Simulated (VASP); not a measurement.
# InAs (F-43m) in VASP: notebook

The runs below take InAs through single point, with LDA.

Program: VASP 6.6.1. These are calculated values, not measurements. Logs are shortened: lines on timing, memory, paths and dates and some standing lists are left out, and cuts for length are marked.

**What was measured.**

From a printed reference work, data compilation, for a bulk crystal of InAs at 4.2 K: band gap 0.418 eV (direct).

How close the calculation comes is told below.

## (1) The cell of the first run

The structure is cubic, space group F-43m (No. 216). The conventional cell has a = 6.026 Å, b = 6.026 Å, c = 6.026 Å, α = 90.00°, β = 90.00°, γ = 90.00°. Within 3.4 Å of In (site symmetry -43m) lie 4 As at 2.61 Å. Within 3.4 Å of As (site symmetry -43m) lie 4 In at 2.61 Å.

## (2) Single point, LDA

File INCAR:

```
SYSTEM = InAs
ALGO = Normal ; EDIFF = 1E-6
ENCUT = 500 ; GGA = CA
GGA_COMPAT = .False. ; ISIF = 2
ISMEAR = 0 ; LASPH = .True.
LCHARG = .False. ; LREAL = .False.
LWAVE = .False. ; NBANDS = 16
NELM = 120 ; PREC = Accurate
SIGMA = 0.1
```

File KPOINTS:

```
k-points
0
Gamma
  10 10 10
  0 0 0
```

File POSCAR:

```
InAs
1.0
    0.0000000000      3.0129806558      3.0129806558
    3.0129806558      0.0000000000      3.0129806558
    3.0129806558      3.0129806558      0.0000000000
In As
1 1
Direct
    0.0000000000      0.0000000000      0.0000000000
    0.2500000000      0.2500000000      0.2500000000
```

Potentials or basis: VASP PAW LDA potentials, release 64 (In_d, As).

Launch:

```bash
$ cat potpaw_LDA.64/In_d/POTCAR potpaw_LDA.64/As/POTCAR > POTCAR
$ mpirun -np 1 vasp_std > vasp.out
```

OUTCAR:

```text
SYSTEM = InAs
   EDIFF = 1E-6
   ENCUT = 500
   GGA = CA
   ISIF = 2
   ISMEAR = 0
   LASPH = .True.
   LREAL = .False.
   NELM = 120
   PREC = Accurate

 ion  position               nearest neighbor table
   1  0.000  0.000  0.000-   2 2.61   2 2.61   2 2.61   2 2.61
   2  0.250  0.250  0.250-   1 2.61   1 2.61   1 2.61   1 2.61

  LATTYP: Found a face centered cubic cell.
 ALAT       =     6.0259613116

  Lattice vectors:

 A1 = (   0.0000000000,   3.0129806558,   3.0129806558)
 A2 = (   3.0129806558,   0.0000000000,   3.0129806558)
 A3 = (   3.0129806558,   3.0129806558,   0.0000000000)

Analysis of symmetry for initial positions (statically):
=====================================================================
 Subroutine PRICEL returns:
 Original cell was already a primitive cell.

 Routine SETGRP: Setting up the symmetry group for a
 face centered cubic supercell.

 Subroutine GETGRP returns: Found 24 space group operations
 (whereof 24 operations were pure point group operations)
 out of a pool of 48 trial point group operations.

The static configuration has the point symmetry T_d .

Analysis of symmetry for dynamics (positions and initial velocities):
=====================================================================
 Subroutine PRICEL returns:
 Original cell was already a primitive cell.

 Routine SETGRP: Setting up the symmetry group for a
 face centered cubic supercell.

 Subroutine GETGRP returns: Found 24 space group operations
 (whereof 24 operations were pure point group operations)
 out of a pool of 48 trial point group operations.

The dynamic configuration has the point symmetry T_d .

 Subroutine INISYM returns: Found 24 space group operations
 (whereof 24 operations are pure point group operations),
 and found     1 'primitive' translations

----------------------------------------------------------------------------------------

                                     Primitive cell

  volume of cell :      54.7040

  direct lattice vectors                    reciprocal lattice vectors
     0.000000000  3.012980656  3.012980656    -0.165948626  0.165948626  0.165948626
     3.012980656  0.000000000  3.012980656     0.165948626 -0.165948626  0.165948626
     3.012980656  3.012980656  0.000000000     0.165948626  0.165948626 -0.165948626

  length of vectors
     4.260998107  4.260998107  4.260998107     0.287431452  0.287431452  0.287431452

  position of ions in fractional coordinates (direct lattice)
     0.000000000  0.000000000  0.000000000
     0.250000000  0.250000000  0.250000000

[... 77 lines left out ...]
   LREAL  =      F    real-space projection
   EDIFFG = 0.1E-04   stopping-criterion for IOM
   NSW    =      0    number of steps for IOM
   IBRION =     -1    ionic relax: 0-MD 1-quasi-New 2-CG
   NFREE  =      0    steps in history (QN), initial steepest desc. (CG)
   ISIF   =      2    stress and relaxation
   ISYM   =      2    0-nonsym 1-usesym 2-fastsym
   POTIM  = 0.5000    time-step for ionic-motion
   TEBEG  =    0.0;   TEEND  =   0.0 temperature during run
   PSTRESS=    0.0 pullay stress
   NELECT =      18.0000    total number of electrons
   NUPDOWN=      -1.0000    fix difference up-down
   EMIN   =  10.00;   EMAX   =-10.00  energy-range for DOS
   EFERMI =   0.00;   METHOD = LEGACY
   ISMEAR =     0;   SIGMA  =   0.10  broadening in eV -4-tet -1-fermi 0-gaus
   EFERMI_NEDOS =   21; number of points for ismear=-14 and -15
   IALGO  =     38    algorithm
   IMIX   =      4    mixing-type and parameters
     AMIX     =   0.40;   BMIX     =  1.00
     AMIX_MAG =   1.60;   BMIX_MAG =  1.00
  volume/ion in A,a.u.               =      27.35       184.58
  Fermi-wavevector in a.u.,A,eV,Ry     =   1.130210  2.135788 17.379751  1.277376
  Thomas-Fermi vector in A             =   2.266906
   LORBIT       =      0    0 simple, 1 ext, 2 COOP (PROOUT), +10 PAW based schemes
   GGA     = CA    functional components
   LHFCALC =     F    Hartree Fock is set to
   AEXX    =    0.0000 exact exchange contribution
   IVDW    =     0    specifies the selected vdW correction
   LEPSILON=     F    determine dielectric tensor
   LRPA    =     F    only Hartree local field effects (RPA)
 non-spin polarized calculation
 Gauss-broadening in eV      SIGMA  =   0.10
  energy-cutoff  :      500.00
  volume of cell :       54.70
 maximum number of plane-waves:      1411
   NGX = 15   NGY = 15   NGZ = 15

 number of electron      17.9999992 magnetization

 Free energy of the ion-electron system (eV)
  ---------------------------------------------------
  ext. energy  EPLUGINS =         0.00000000
  ---------------------------------------------------
  free energy    TOTEN  =        -9.02905853 eV

  energy without entropy =       -9.02885538  energy(sigma->0) =       -9.02895696

 E-fermi :   4.4857     XC(G=0):  -9.4571

 val. band max:        4.4453718519   @ k =   0.0000   0.0000   0.0000
 cond. band min:       5.2753694550   @ k =   0.5000   0.0000   0.0000
 fundamental gap:      0.8299976030
 Fermi energy:         4.4856966346

 k-point     1 :       0.0000    0.0000    0.0000
  band No.  band energies     occupation
      1      -9.9336      2.00000
      2      -9.9336      2.00000
      3      -9.9336      2.00000
      4      -9.8006      2.00000
      5      -9.8006      2.00000
      6      -7.5372      2.00000
[... 433 lines left out ...]
      3      -9.8679      2.00000
      4      -9.8293      2.00000
      5      -9.7826      2.00000
      6      -6.0407      2.00000
[... 8 lines left out ...]
     15      15.5776      0.00000
     16      16.4433      0.00000

 [... further k-points ...]

------------------------ aborting loop because EDIFF is reached ----------------------------------------

  FORCE on cell =-STRESS in cart. coord.  units (eV):
  Direction    XX          YY          ZZ          XY          YZ          ZX
  --------------------------------------------------------------------------------------
  -------------------------------------------------------------------------------------
  Total        0.0510578      0.0510578      0.0510578      0.0000000      0.0000000     -0.0000000
  in kB        1.4953864      1.4953864      1.4953864      0.0000000      0.0000000     -0.0000000
  external PRESSURE =       1.4953864 kB  Pullay stress =       0.0000000 kB

 VOLUME and BASIS-vectors are now :
 -----------------------------------------------------------------------------
  energy-cutoff  :      500.00
  volume of cell :       54.70
      direct lattice vectors                 reciprocal lattice vectors
     0.000000000  3.012980656  3.012980656    -0.165948626  0.165948626  0.165948626
     3.012980656  0.000000000  3.012980656     0.165948626 -0.165948626  0.165948626
     3.012980656  3.012980656  0.000000000     0.165948626  0.165948626 -0.165948626

 POSITION                                       TOTAL-FORCE (eV/Angst)
 -----------------------------------------------------------------------------------
      0.00000      0.00000      0.00000        -0.000000     -0.000000     -0.000000
      1.50649      1.50649      1.50649         0.000000      0.000000      0.000000
 -----------------------------------------------------------------------------------
    total drift:                               -0.000000     -0.000000     -0.000000

  FREE ENERGIE OF THE ION-ELECTRON SYSTEM (eV)
  ---------------------------------------------------
  free  energy   TOTEN  =        -9.0290585281 eV

  energy  without entropy=       -9.0288553819  energy(sigma->0) =       -9.02895696
```

Wall time 26 s (1 thread of Intel Xeon 8481C, shared host); peak memory 0.18 GiB.

What came out:

```yaml
Free_energy: -9.0291 eV
Pressure: 0.1 GPa
Band_gap_on_the_k_mesh: zero (filled and empty bands touch)
```

Caveat: semilocal functionals underestimate gaps, and a narrow one can read as zero; spin-orbit coupling is left out, which moves the levels of the heavy elements.

## (3) Single point, LDA

This run uses another cell than the first one, of 23.61 Å³/atom.

File INCAR:

```
SYSTEM = InAs
ALGO = Normal
EDIFF = 1E-6
ENCUT = 500
GGA_COMPAT = .FALSE.
ISIF = 2
ISMEAR = 0
LASPH = .TRUE.
LCHARG = .FALSE.
LREAL = .FALSE.
LWAVE = .FALSE.
NBANDS = 16
NELM = 120
PREC = Accurate
SIGMA = 0.1
```

File KPOINTS:

```
k-points
0
G
  12 12 12
  0 0 0
```

File POSCAR:

```
InAs
1.0
    0.0000000000      2.8687879763      2.8687879763
    2.8687879763      0.0000000000      2.8687879763
    2.8687879763      2.8687879763      0.0000000000
In As
1 1
Direct
    0.0000000000      0.0000000000      0.0000000000
    0.2500000000      0.2500000000      0.2500000000
```

Potentials or basis: VASP PAW LDA potentials, release 64 (In_d, As).

Launch:

```bash
$ cat potpaw_LDA.64/In_d/POTCAR potpaw_LDA.64/As/POTCAR > POTCAR
$ mpirun -np 1 vasp_std > vasp.out
```

It took 41 s on 1 thread of Intel Xeon (Emerald Rapids), shared host; peak memory 0.19 GiB.

The run converged. Its results:

```
Free energy            : -8.7633 eV
Pressure               : 12.8 GPa
Band gap on the k mesh : 0.41 eV
```

Levels at points of the mesh, in eV from the valence-band top:
| k point | band 6 | band 7 | band 8 | band 9 | band 10 | band 11 | band 12 | band 13 |
| --- | --- | --- | --- | --- | --- | --- | --- | --- |
| (0.00, 0.00, 0.00) | -13.07 | 0.00 | 0.00 | 0.00 | 0.41 | 3.86 | 3.86 | 3.86 |
| (0.50, 0.00, 0.00) | -11.02 | -6.75 | -1.26 | -1.26 | 1.16 | 4.66 | 4.66 | 6.77 |
| (0.50, 0.50, 0.00) | -10.30 | -6.67 | -2.94 | -2.94 | 1.13 | 1.92 | 10.09 | 10.26 |

Caveat: the cell stands under pressure; semilocal functionals underestimate gaps, and a narrow one can read as zero; spin-orbit coupling is left out, which moves the levels of the heavy elements.

## (4) Single point, LDA

This run uses another cell than the first one, of 27.49 Å³/atom.

File INCAR:

```
PREC = Accurate ; ENCUT = 500
EDIFF = 1E-6 ; ISMEAR = 0
SIGMA = 0.1 ; LREAL = F
LASPH = T ; NELM = 120
ALGO = Normal ; ISIF = 2
LWAVE = F ; LCHARG = F
GGA = CA ; NBANDS = 16
GGA_COMPAT = F
```

File KPOINTS:

```
regular mesh
0
Gamma
  6 6 6
```

File POSCAR:

```
InAs
1.0
    0.0000000000      3.0180000000      3.0180000000
    3.0180000000      0.0000000000      3.0180000000
    3.0180000000      3.0180000000      0.0000000000
In As
1 1
Direct
    0.0000000000      0.0000000000      0.0000000000
    0.2500000000      0.2500000000      0.2500000000
```

Launch:

```bash
$ cat potpaw_LDA.64/In_d/POTCAR potpaw_LDA.64/As/POTCAR > POTCAR
$ mpirun -np 1 vasp_std > vasp.out
```

Wall time 9.2 s (1 thread of Intel Xeon (Emerald Rapids), shared host); peak memory 0.16 GiB.

It converged, with:

```
Free energy            : -9.0098 eV
Pressure               : -0.1 GPa
Band gap on the k mesh : zero (filled and empty bands touch)
```

Levels at points of the mesh, in eV from the Fermi level:
| k point | band 7 | band 8 | band 9 | band 10 | band 11 | band 12 |
| --- | --- | --- | --- | --- | --- | --- |
| (0.00, 0.00, 0.00) | -0.40 | -0.03 | -0.03 | -0.03 | 3.79 | 3.79 |
| (0.50, 0.00, 0.00) | -5.90 | -1.04 | -1.04 | 0.78 | 4.57 | 4.57 |
| (0.50, 0.50, 0.00) | -5.98 | -2.40 | -2.40 | 1.37 | 1.92 | 9.00 |

Caveat: semilocal functionals underestimate gaps, and a narrow one can read as zero; spin-orbit coupling is left out, which moves the levels of the heavy elements.

## (5) The runs side by side

| cell | k mesh | gap on the mesh (eV) | pressure (GPa) |
| --- | --- | --- | --- |
| a = 4.261 Å, angles 60.0°, 2 atoms | 10 × 10 × 10 | none | 0.1 |
| a = 4.057 Å, angles 60.0°, 2 atoms | 12 × 12 × 12 | 0.41 | 12.8 |
| a = 4.268 Å, angles 60.0°, 2 atoms | 6 × 6 × 6 | none | -0.1 |

Alike in all rows: task single point; level LDA; potentials or basis VASP PAW LDA potentials, release 64 (In_d, As); no spin polarisation; cutoff (eV) 500; smearing gaussian 0.1 eV.

Caveats: semilocal functionals underestimate gaps, and a narrow one can read as zero; spin-orbit coupling is left out, which moves the levels of the heavy elements; the cell stands under pressure (at least some runs).

Total energies depend on the potentials used, so only differences within one code and one set of settings carry meaning.

## (6) How close it comes

Step 4. Against the measured gap of InAs, 0.418 eV (direct; 4.2 K; a printed reference work, data compilation), the calculated 0.00 eV is off by -0.42 eV. Spin-orbit coupling on As, In is left out. The value is that of LDA on a finite k mesh, which can miss the band edges, without temperature or zero-point motion. Semilocal functionals fall short of measured gaps as a rule.

The gap in the log of VASP goes by the Fermi energy; the results here count the filled bands.